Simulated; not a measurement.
A crystal relaxed with r2SCAN has space group Pnc2 (No. 30) and a = 4.631 Å, b = 4.193 Å, c = 5.176 Å.

```json
{"atom": "Si", "site": "2a", "x": "0.0000", "y": "0.0000", "z": "0.6535"}
{"atom": "Ge", "site": "2b", "x": "0.5000", "y": "0.5000", "z": "0.8412"}
{"atom": "Xx", "site": "4c", "x": "0.1594", "y": "0.2611", "z": "0.8852"}
{"atom": "Xx", "site": "4c", "x": "0.3182", "y": "0.7779", "z": "0.6175"}
```

With r2SCAN the gap is 4.28 eV and direct, at Γ. The HSE06 gap is direct at Γ: 5.47 eV. PBE gives a direct gap of 3.52 eV at Γ. Meshes: r2SCAN 6×6×6, HSE06 4×4×4, PBE 6×6×6. r2SCAN's ε∞ is 3.8, 3.6 and 3.7 along x, y and z.

Task: Which element is Xx?
A. Te
B. S
C. O
D. Se

Result: C. Xx is O: a 12-atom cell of SiGeO4 built on monoclinic HfO2 (relaxed group Pnc2). Si is surrounded by 6 O at 1.75–1.86 Å; Ge is surrounded by 6 O at 1.85–1.90 Å; O is surrounded by 2 Si at 1.78–1.86 Å and 1 Ge at 1.88 Å; O is surrounded by 1 Si at 1.75 Å and 2 Ge at 1.85–1.90 Å.

Simulation only: spin-unpolarised, and no claim that this is the phase found in nature.

Spin-orbit coupling is left out.

The meshes of the hybrids are coarse, so their gaps aren't converged to the digits shown.

For a response run the program warns that the ground state's bands aren't all converged, so ε∞ carries an extra error.

Cost: 7 timed runs behind this (inputs of 12 atoms) took 2.6 to 52 s of wall time each (median 29 s), on one NVIDIA H100 GPU, with 2 threads of AMD EPYC 7R13 (Zen 3). For example: PBE band structure, 2.6 s; r2SCAN single point, 2.9 s; r2SCAN relaxation, 6.4 s; PBE relaxation, 29 s; HSE06 single point, 45 s. This isn't a like-for-like benchmark. The hosts were shared, so the times are rough. The program was a development build.
